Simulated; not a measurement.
The elements of this relaxed trial crystal are hidden behind letters.

```
lattice vectors (Å)
   7.1597    0.0000    0.0000
   0.0000    8.4557    0.0000
   0.0000    0.0000    3.3132
fractional positions
X 0.1526 0.6683 0.0000
X 0.8474 0.3317 0.0000
X 0.6526 0.8317 0.0000
X 0.3474 0.1683 0.0000
Z 0.5000 0.5000 0.0000
Z 0.0000 0.0000 0.0000
Q 0.4085 0.8541 0.5000
Q 0.5915 0.1459 0.5000
Q 0.9085 0.6459 0.5000
Q 0.0915 0.3541 0.5000
```

Level of theory: DFT PBE, scalar-relativistic, plane waves, PAW. Cutoff 420 eV, Γ-centred 4×4×10 mesh (10-atom cell), Gaussian smearing of 0.10 eV, no spin polarisation.

* Space group: Pbam (No. 55)
* Conventional cell: a = 7.160 Å, b = 8.456 Å, c = 3.313 Å
* Volume per atom: 20.06 Å³
* Density: 9.38 g/cm³
* Formation energy: −0.78 eV/atom
* Gap on the 4×4×10 mesh of the 10-atom cell: 0 eV (a metal)

Energies are uncorrected and count from the elements' standard states at the same level.

Q: X is a d-block element of period 6, Z is a p-block element of period 5 and Q is a p-block element of period 2. Which elements are they?

A: X = Hg, Z = Te, Q = F, so the formula is Hg2TeF2. Density times volume gives a mean mass of 9.38 × 20.06/1.6605 = 113.3 u per atom, and this set has 113.4 u. Hg has 2 F at 2.42 Å, 2 Te at 2.87–3.01 Å and 2 F at 2.93 Å; Te is surrounded by 4 Hg at 2.87–3.01 Å, 2 Te at 3.31 Å and 8 F at 3.48–3.58 Å; around F lie 2 Hg at 2.42 Å, 1 F at 2.79 Å, 2 Hg at 2.93 Å, 2 Hg at 3.16 Å, 2 F at 3.31 Å and 4 Te at 3.48–3.58 Å. Other sets within the hints have nearly the same mass, so mass alone doesn't settle it; this one was computed.

Spin–orbit coupling, which can matter for Hg and Te, is left out. A structure relaxed within its symmetry needn't be a true minimum. Another cell of the same search, in R3m, lies 159 meV/atom lower, so this cell isn't the stable form at this level.

Timing: 3 of the runs behind this (PBE cell relaxation; inputs of 5 to 10 atoms) took 85 s to 13 min of wall time each, on one thread of Arm Neoverse V2. Launch command: `dft run input.yaml --threads 1 --pin off --max-ram 2560MiB --backend cpu --events-out ev --progress --plain --runs-dir out`. The hosts were shared, and the program was a development build.
